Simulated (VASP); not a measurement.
# In2SbAs (R3m) in VASP: settings compared, part 2 of 2

VASP 6.6.1. Earlier steps stand in the parts before.

**3. Band structure, r2SCAN**

INCAR reads:

```
ALGO = Normal
EDIFF = 1E-6
ENCUT = 520
ISIF = 2
ISMEAR = 0
LASPH = T
LCHARG = F
LMIXTAU = T
LREAL = F
LWAVE = F
METAGGA = R2SCAN
NBANDS = 26
NELM = 60
PREC = Accurate
SIGMA = 0.02
```

KPOINTS reads:

```
k-points
0
Gamma
  9 9 9
```

POSCAR reads:

```
In2SbAs                                 
1.0
   -0.0000000000     -3.1691429761     -3.1691429761
   -3.1691429761     -0.0000000000     -3.1691429761
    3.1712536166      3.1712536166     -6.3403966025
  In              Sb              As            
     2     1     1
Direct
     0.6296611806234442    0.6296611806234442    0.1110164581295750
     0.1201381226472733    0.1201381226472733    0.6395856320582707
     0.5005437299980319    0.5005437299980319    0.4983688100059112
     0.9996569667312505    0.9996569667312505    0.0010290998062430
```

KPOINTS_OPT reads:

```
path GLB1,BZGX,QFP1Z,LP
20
line-mode
reciprocal
 0.0000000000  0.0000000000  0.0000000000  G
 0.0000000000 -0.5000000000  0.0000000000  L

 0.0000000000 -0.5000000000  0.0000000000  L
 0.3749999999 -0.3125000000  0.1875000000  B1

 0.3125000000 -0.3125000000  0.5000000000  B
 0.0000000000  0.0000000000  0.5000000000  Z

 0.0000000000  0.0000000000  0.5000000000  Z
 0.0000000000  0.0000000000  0.0000000000  G

 0.0000000000  0.0000000000  0.0000000000  G
 0.3437500000 -0.3437500000  0.0000000000  X

 0.3437500000 -0.3125000000  0.3437500000  Q
 0.5000000000  0.0000000000  0.5000000000  F

 0.5000000000  0.0000000000  0.5000000000  F
 0.4687500001  0.0000000000  0.6562500000  P1

 0.4687500001  0.0000000000  0.6562500000  P1
 0.0000000000  0.0000000000  0.5000000000  Z

 0.0000000000 -0.5000000000  0.0000000000  L
 0.0000000000 -0.4687500001  0.3437500000  P
```

Potentials or basis: VASP PAW PBE potentials, release 64 (In_d, Sb, As).

Run with:

```bash
cat potpaw_PBE.64/In_d/POTCAR potpaw_PBE.64/Sb/POTCAR potpaw_PBE.64/As/POTCAR > POTCAR
mpirun -np 1 vasp_std > vasp.out
```

OUTCAR:

```text
EDIFF = 1E-6
   ENCUT = 520
   ISIF = 2
   ISMEAR = 0
   LASPH = T
   LREAL = F
   METAGGA = R2SCAN
   NELM = 60
   PREC = Accurate

 ion  position               nearest neighbor table
   1  0.630  0.630  0.111-   4 2.71   4 2.71   4 2.71   3 2.84
   2  0.120  0.120  0.640-   4 2.65   3 2.79   3 2.79   3 2.79
   3  0.501  0.501  0.498-   2 2.79   2 2.79   2 2.79   1 2.84
   4  1.000  1.000  0.001-   2 2.65   1 2.71   1 2.71   1 2.71

  LATTYP: Found a trigonal (rhomboedric) cell.
 ALAT       =     7.7662299745
 COS(alpha) =     0.8334812385

  Lattice vectors:

 A1 = (   3.1712536166,   6.3403965927,  -3.1712536264)
 A2 = (   6.3403965927,   3.1712536166,  -3.1712536264)
 A3 = (   3.1712536166,   3.1712536166,  -6.3403966025)

Analysis of symmetry for initial positions (statically):
=====================================================================
 Subroutine PRICEL returns:
 Original cell was already a primitive cell.

 Routine SETGRP: Setting up the symmetry group for a
 trigonal (rhombohedral) supercell.

[... 171 lines left out ...]

 E-fermi :   4.4834     XC(G=0):  -9.2857

 val. band max:        4.4829531397   @ k =   0.0000   0.0000   0.0000
 cond. band min:       4.5691930729   @ k =   0.0000   0.0000   0.1111
 fundamental gap:      0.0862399332
 Fermi energy:         4.4833858705

 k-point     1 :       0.0000    0.0000    0.0000
  band No.  band energies     occupation
      1     -10.8050      2.00000
      2     -10.7366      2.00000
      3     -10.7366      2.00000
      4     -10.6518      2.00000
      5     -10.6518      2.00000
      6     -10.5559      2.00000
[... 685 lines left out ...]
     25      12.3832      0.00000
     26      12.9929      0.00000

 [... further k-points ...]

------------------------ aborting loop because EDIFF is reached ----------------------------------------

  FORCE on cell =-STRESS in cart. coord.  units (eV):
  Direction    XX          YY          ZZ          XY          YZ          ZX
  --------------------------------------------------------------------------------------
  -------------------------------------------------------------------------------------
  Total       -0.0378522     -0.0378522     -0.0378522      0.0083065     -0.0083065     -0.0083065
  in kB       -0.4761016     -0.4761016     -0.4761016      0.1044779     -0.1044779     -0.1044779
  external PRESSURE =      -0.4761016 kB  Pullay stress =       0.0000000 kB

 VOLUME and BASIS-vectors are now :
 -----------------------------------------------------------------------------
  energy-cutoff  :      520.00
  volume of cell :      127.38
      direct lattice vectors                 reciprocal lattice vectors
     0.000000000 -3.169142976 -3.169142976     0.078898808 -0.236643913 -0.078898808
    -3.169142976  0.000000000 -3.169142976    -0.236643913  0.078898808 -0.078898808
     3.171253617  3.171253617 -6.340396603     0.078846297  0.078846297 -0.078846297

 POSITION                                       TOTAL-FORCE (eV/Angst)
 -----------------------------------------------------------------------------------
     -1.64342     -1.64342     -4.69486         0.001280      0.001280     -0.001280
      1.64755      1.64755     -4.81670        -0.000140     -0.000140      0.000140
     -0.00584     -0.00584     -6.33245         0.001934      0.001934     -0.001934
     -3.16479     -3.16479     -6.34264        -0.003074     -0.003074      0.003074
 -----------------------------------------------------------------------------------
    total drift:                                0.000056      0.000056     -0.000001

  FREE ENERGIE OF THE ION-ELECTRON SYSTEM (eV)
  ---------------------------------------------------
  free  energy   TOTEN  =       -86.7122181139 eV

  energy  without entropy=      -86.7121844845  energy(sigma->0) =      -86.71220130
```

OSZICAR:

```text
N       E                     dE             d eps       ncg     rms          rms(c)
DAV:   1     0.214980843858E+03    0.21498E+03   -0.16765E+04  4420   0.151E+03
DAV:   2    -0.656535672594E+02   -0.28063E+03   -0.27342E+03  4474   0.366E+02
DAV:   3    -0.921348975578E+02   -0.26481E+02   -0.26122E+02  5620   0.128E+02
[... 43 lines left out ...]
       N       E                     dE             ncg
DAV:   1     0.690713506683E+05   -0.91216E+04      520
DAV:   2     0.662875528390E+05   -0.27838E+04      544
DAV:   3     0.660274489812E+05   -0.26010E+03      622
DAV:   4     0.660180651697E+05   -0.93838E+01      680
DAV:   5     0.660175864259E+05   -0.47874E+00      880
DAV:   6     0.660175824236E+05   -0.40023E-02      770
DAV:   7     0.660175822622E+05   -0.16139E-03      760
DAV:   8     0.660175822540E+05   -0.81979E-05      708
DAV:   9     0.660175822537E+05   -0.32051E-06      496
```

Run time: 44 min. Hardware: 1 thread of Intel Xeon Platinum 8375C at 2.90GHz (Ice Lake), shared host; peak memory 0.58 GiB.

What came out:

| Item | Value |
| --- | --- |
| Free energy | -86.7122 eV |
| Pressure | 0.0 GPa |
| Largest force | 0.005 eV/Å |
| Band gap along the path | none (metal or under the smearing width) |

Forces on the atoms (eV/Å):
```
In   0.001  0.001 -0.001
In   0.000  0.000  0.000
Sb   0.002  0.002 -0.002
As  -0.003 -0.003  0.003
```

Levels at the corners of the path, in eV from the Fermi level:
```
point  band 16  band 17  band 18  band 19  band 20  band 21
    Γ    -0.58    -0.23     0.00     0.00     1.23     3.50
    L    -2.78    -2.22    -1.58     1.77     2.36     3.83
    L    -2.78    -2.22    -1.58     1.77     2.36     3.83
   B1    -3.09    -2.11    -1.85     2.23     2.34     4.08
    B    -3.09    -2.11    -1.85     2.23     2.34     4.08
    Z    -1.19    -0.31    -0.31     0.47     1.78     4.16
    Z    -1.19    -0.31    -0.31     0.47     1.78     4.16
    Γ    -0.58    -0.23     0.00     0.00     1.23     3.50
    Γ    -0.58    -0.23     0.00     0.00     1.23     3.50
    X    -3.05    -2.17    -1.85     2.06     2.92     3.84
    Q    -3.05    -2.17    -1.85     2.06     2.92     3.84
    F    -2.47    -1.17    -1.08     0.71     1.59     1.72
    F    -2.47    -1.17    -1.08     0.71     1.59     1.72
   P1    -2.46    -1.77    -1.19     1.22     1.76     1.99
   P1    -2.46    -1.77    -1.19     1.22     1.76     1.99
    Z    -1.19    -0.31    -0.31     0.47     1.78     4.16
    L    -2.78    -2.22    -1.58     1.77     2.36     3.83
    P    -2.46    -1.77    -1.19     1.22     1.76     1.99
```

Caveat: the PAW data sets were made with another functional, which shifts forces and pressure a little; spin-orbit coupling is left out, which moves the levels of the heavy elements.

**4. Band structure, PBEsol**

This run uses another cell than the first one, of 32.31 Å³/atom, 1.014 times its volume.

POSCAR reads:

```
In2SbAs
1.0
    0.0000000000     -3.1850861800     -3.1850861800
   -3.1850861800      0.0000000000     -3.1850861800
    3.1850861800      3.1850861800     -6.3701723700
In Sb As
2 1 1
Direct
    0.6250000000      0.6250000000      0.1250000000
    0.1250000000      0.1250000000      0.6250000000
    0.5000000000      0.5000000000      0.5000000000
    0.0000000000      0.0000000000      0.0000000000
```

INCAR.step1 reads:

```
ALGO = Normal ; EDIFF = 1E-6
ENCUT = 520 ; GGA = PS
ISIF = 2 ; ISMEAR = 0
LASPH = T ; LCHARG = T
LREAL = F ; LWAVE = F
NELM = 100 ; PREC = Accurate
SIGMA = 0.02
```

KPOINTS.step1 reads:

```
k-points
0
Gamma
  9 9 9
```

INCAR.step2 reads:

```
ALGO = Normal ; EDIFF = 1E-6
ENCUT = 520 ; GGA = PS
ICHARG = 11 ; ISIF = 2
ISMEAR = 0 ; LASPH = T
LCHARG = F ; LREAL = F
LWAVE = F ; NELM = 100
PREC = Accurate ; SIGMA = 0.05
```

KPOINTS.step2 reads:

```
path GLB1,BZGX,QFP1Z,LP
15
line-mode
reciprocal
 0.0000000000  0.0000000000  0.0000000000  G
 0.0000000000 -0.5000000000  0.0000000000  L

 0.0000000000 -0.5000000000  0.0000000000  L
 0.3749999999 -0.3125000000  0.1875000000  B1

 0.3125000000 -0.3125000000  0.5000000000  B
 0.0000000000  0.0000000000  0.5000000000  Z

 0.0000000000  0.0000000000  0.5000000000  Z
 0.0000000000  0.0000000000  0.0000000000  G

 0.0000000000  0.0000000000  0.0000000000  G
 0.3437500000 -0.3437500000  0.0000000000  X

 0.3437500000 -0.3125000000  0.3437500000  Q
 0.5000000000  0.0000000000  0.5000000000  F

 0.5000000000  0.0000000000  0.5000000000  F
 0.4687500001  0.0000000000  0.6562500000  P1

 0.4687500001  0.0000000000  0.6562500000  P1
 0.0000000000  0.0000000000  0.5000000000  Z

 0.0000000000 -0.5000000000  0.0000000000  L
 0.0000000000 -0.4687500001  0.3437500000  P
```

Run with:

```bash
cat potpaw_PBE.64/In_d/POTCAR potpaw_PBE.64/Sb/POTCAR potpaw_PBE.64/As/POTCAR > POTCAR
cp INCAR.step1 INCAR
cp KPOINTS.step1 KPOINTS
mpirun -np 1 vasp_std > vasp.out
cp INCAR.step2 INCAR
cp KPOINTS.step2 KPOINTS
mpirun -np 1 vasp_std > vasp.out
```

It took 5.2 min on 1 thread of Intel Xeon Platinum 8488C (Sapphire Rapids), shared host; peak memory 0.56 GiB.

Results (log left out):

| Item | Value |
| --- | --- |
| Band gap along the path | none (metal or under the smearing width) |

Levels at the corners of the path, in eV from the Fermi level:
```
point  band 14  band 15  band 16  band 17  band 18  band 19  band 20  band 21  band 22
    Γ    -0.95    -0.95    -0.68    -0.03     0.00     0.00     0.73     3.31     3.32
    L    -5.13    -2.59    -2.54    -1.69    -1.61     1.83     1.95     3.52     3.87
    L    -5.13    -2.59    -2.54    -1.69    -1.61     1.83     1.95     3.52     3.87
   B1    -5.33    -3.10    -2.80    -1.73    -1.70     1.92     2.28     3.98     4.55
    B    -5.33    -3.10    -2.80    -1.73    -1.70     1.92     2.28     3.98     4.55
    Z    -3.31    -0.65    -0.65    -0.46    -0.46     0.64     1.11     3.85     3.85
    Z    -3.31    -0.65    -0.65    -0.46    -0.46     0.64     1.11     3.85     3.85
    Γ    -0.95    -0.95    -0.68    -0.03     0.00     0.00     0.73     3.31     3.32
    Γ    -0.95    -0.95    -0.68    -0.03     0.00     0.00     0.73     3.31     3.32
    X    -5.32    -3.18    -2.77    -1.84    -1.65     1.84     2.73     3.65     4.47
    Q    -5.32    -3.18    -2.77    -1.84    -1.65     1.84     2.73     3.65     4.47
    F    -5.44    -2.17    -2.16    -0.95    -0.95     0.48     1.45     1.58     4.12
    F    -5.44    -2.17    -2.16    -0.95    -0.95     0.48     1.45     1.58     4.12
   P1    -5.37    -2.21    -2.09    -1.57    -1.06     1.08     1.53     1.86     3.92
   P1    -5.37    -2.21    -2.09    -1.57    -1.06     1.08     1.53     1.86     3.92
    Z    -3.31    -0.65    -0.65    -0.46    -0.46     0.64     1.11     3.85     3.85
    L    -5.13    -2.59    -2.54    -1.69    -1.61     1.83     1.95     3.52     3.87
    P    -5.37    -2.21    -2.09    -1.57    -1.06     1.08     1.53     1.86     3.92
```

Caveat: the log is that of the step along the path at fixed density, whose energy, stress, charges and moments have no meaning; the PAW data sets were made with another functional, which shifts forces and pressure a little; spin-orbit coupling is left out, which moves the levels of the heavy elements.

**5. Band structure, PBEsol**

This run uses another cell than the first one, of 29.23 Å³/atom, 0.918 times its volume.

POSCAR reads:

```
In2SbAs                                 
1.0
   -0.0000000001     -3.0792349208     -3.0792349207
   -3.0792349208     -0.0000000001     -3.0792349207
    3.0842889301      3.0842889301     -6.1635238602
  In              Sb              As            
     2     1     1
Direct
     0.6299596380302813    0.6299596380302813    0.1101210859104523
     0.1198502021691108    0.1198502021691108    0.6404493934914135
     0.5011095734918809    0.5011095734918809    0.4966712795242048
     0.9990805863087271    0.9990805863087271    0.0027582410739293
```

INCAR.step1 reads:

```
  ALGO = Normal
  EDIFF = 1E-6
  ENCUT = 200
  GGA = PS
  ISIF = 2
  ISMEAR = 0
  LASPH = True
  LCHARG = True
  LREAL = False
  LWAVE = False
  NBANDS = 26
  NELM = 100
  PREC = Accurate
  SIGMA = 0.02
```

KPOINTS.step1 is that of step 4.

INCAR.step2 reads:

```
  ALGO = Normal
  EDIFF = 1E-6
  ENCUT = 200
  GGA = PS
  ICHARG = 11
  ISIF = 2
  ISMEAR = 0
  LASPH = True
  LCHARG = False
  LREAL = False
  LWAVE = False
  NBANDS = 26
  NELM = 100
  PREC = Accurate
  SIGMA = 0.05
```

KPOINTS.step2 is that of step 4.

Run with:

```bash
cat potpaw_PBE.64/In_d/POTCAR potpaw_PBE.64/Sb/POTCAR potpaw_PBE.64/As/POTCAR > POTCAR
cp INCAR.step1 INCAR
cp KPOINTS.step1 KPOINTS
mpirun -np 1 vasp_std > vasp.out
cp INCAR.step2 INCAR
cp KPOINTS.step2 KPOINTS
mpirun -np 1 vasp_std > vasp.out
```

Run time: 81 s. Hardware: 1 thread of Intel Xeon Platinum 8488C (Sapphire Rapids), shared host; peak memory 0.21 GiB.

The run converged, but a check on its numbers failed (symmetry, net force, bounds or a known fault of this set-up), so they aren't taken as properties of the crystal.

Caveat: the cutoff lies under the usual one of these potentials, so the numbers hold a large basis-set error; the log is that of the step along the path at fixed density, whose energy, stress, charges and moments have no meaning; the PAW data sets were made with another functional, which shifts forces and pressure a little; spin-orbit coupling is left out, which moves the levels of the heavy elements.

**6. Band structure, PBEsol**

This run uses another cell than the first one, of 31.42 Å³/atom, 0.986 times its volume.

INCAR reads:

```
SYSTEM = In2SbAs
PREC = Accurate
ENCUT = 520
EDIFF = 1E-6
ISMEAR = 0
SIGMA = 0.02
LREAL = .False.
LASPH = .True.
NELM = 60
ALGO = Normal
ISIF = 2
LWAVE = .False.
LCHARG = .False.
GGA = PS
KPAR = 4
```

KPOINTS reads:

```
Automatic mesh
0
Gamma
  9 9 9
  0 0 0
```

POSCAR reads:

```
In2SbAs                                 
1.0
   -0.0000000000     -3.1536324818     -3.1536324818
   -3.1536324818     -0.0000000000     -3.1536324818
    3.1605455845      3.1605455845     -6.3141780761
  In              Sb              As            
     2     1     1
Direct
     0.6296811525893564    0.6296811525893564    0.1109565422316768
     0.1200774704507239    0.1200774704507239    0.6397675886480750
     0.5006737745017921    0.5006737745017921    0.4979786764946503
     0.9995676024581276    0.9995676024581276    0.0012971926255979
```

KPOINTS_OPT is that of step 3.

Potentials or basis: VASP PAW PBE potentials, release 64 (In_d, Sb, As).

Run with:

```bash
cat potpaw_PBE.64/In_d/POTCAR potpaw_PBE.64/Sb/POTCAR potpaw_PBE.64/As/POTCAR > POTCAR
mpirun -np 4 vasp_std > vasp.out
```

Run time: 70 s. Hardware: 4 MPI ranks of Intel Xeon 6975P-C (Granite Rapids), shared host; peak memory 0.54 GiB.

It converged, with:

```yaml
Free_energy: -16.0889 eV
Pressure: 0.0 GPa
Largest_force: 0.005 eV/Å
Band_gap_along_the_path: none (metal or under the smearing width)
```

Forces in eV/Å, atoms in the order of the input:
```
In   0.002  0.002 -0.002
In   0.002  0.002 -0.002
Sb  -0.001 -0.001  0.001
As  -0.003 -0.003  0.003
```

Levels at the corners of the path, in eV from the Fermi level:
```tsv
point	band 15	band 16	band 17	band 18	band 19	band 20	band 21	band 22
Γ	-1.28	-0.91	-0.21	0.03	0.03	0.86	3.20	3.21
L	-2.88	-2.76	-2.16	-1.54	1.47	2.05	3.51	3.75
L	-2.88	-2.76	-2.16	-1.54	1.47	2.05	3.51	3.75
B1	-3.36	-3.06	-2.06	-1.81	1.91	2.03	3.77	4.54
B	-3.36	-3.06	-2.06	-1.81	1.91	2.03	3.77	4.54
Z	-1.13	-1.13	-0.29	-0.29	0.19	1.44	3.84	3.85
Z	-1.13	-1.13	-0.29	-0.29	0.19	1.44	3.84	3.85
Γ	-1.28	-0.91	-0.21	0.03	0.03	0.86	3.20	3.21
Γ	-1.28	-0.91	-0.21	0.03	0.03	0.86	3.20	3.21
X	-3.44	-3.03	-2.13	-1.81	1.74	2.62	3.49	4.22
Q	-3.44	-3.03	-2.13	-1.81	1.74	2.62	3.49	4.22
F	-2.46	-2.42	-1.13	-1.04	0.39	1.25	1.43	4.00
F	-2.46	-2.42	-1.13	-1.04	0.39	1.25	1.43	4.01
P1	-2.48	-2.40	-1.76	-1.15	0.93	1.45	1.68	3.79
P1	-2.48	-2.40	-1.76	-1.15	0.93	1.45	1.68	3.79
Z	-1.13	-1.13	-0.29	-0.29	0.19	1.44	3.84	3.85
L	-2.88	-2.76	-2.16	-1.54	1.47	2.05	3.51	3.75
P	-2.48	-2.40	-1.76	-1.15	0.93	1.45	1.68	3.79
```

Caveat: the PAW data sets were made with another functional, which shifts forces and pressure a little; spin-orbit coupling is left out, which moves the levels of the heavy elements.

**7. The runs side by side**

| level | cell | k mesh | mesh quality | pressure (GPa) |
| --- | --- | --- | --- | --- |
| PBEsol | R3m, 31.86 Å³/atom | 3 × 3 × 3 | coarse | - |
| r2SCAN | R3m, 31.85 Å³/atom | 9 × 9 × 9 | not flagged | 0.0 |
| PBEsol | R3m, 32.31 Å³/atom | 9 × 9 × 9 | not flagged | - |
| PBEsol | R3m, 31.42 Å³/atom | 9 × 9 × 9 | not flagged | 0.0 |

Alike in all rows: task band structure; potentials or basis VASP PAW PBE potentials, release 64 (In_d, Sb, As); no spin polarisation; cutoff (eV) 520; smearing gaussian 0.02 eV.

Caveats: some runs use coarse meshes; the PAW data sets were made with another functional, which shifts forces and pressure a little; spin-orbit coupling is left out, which moves the levels of the heavy elements.

Total energies depend on the potentials used, so only differences within one code and one set of settings carry meaning.
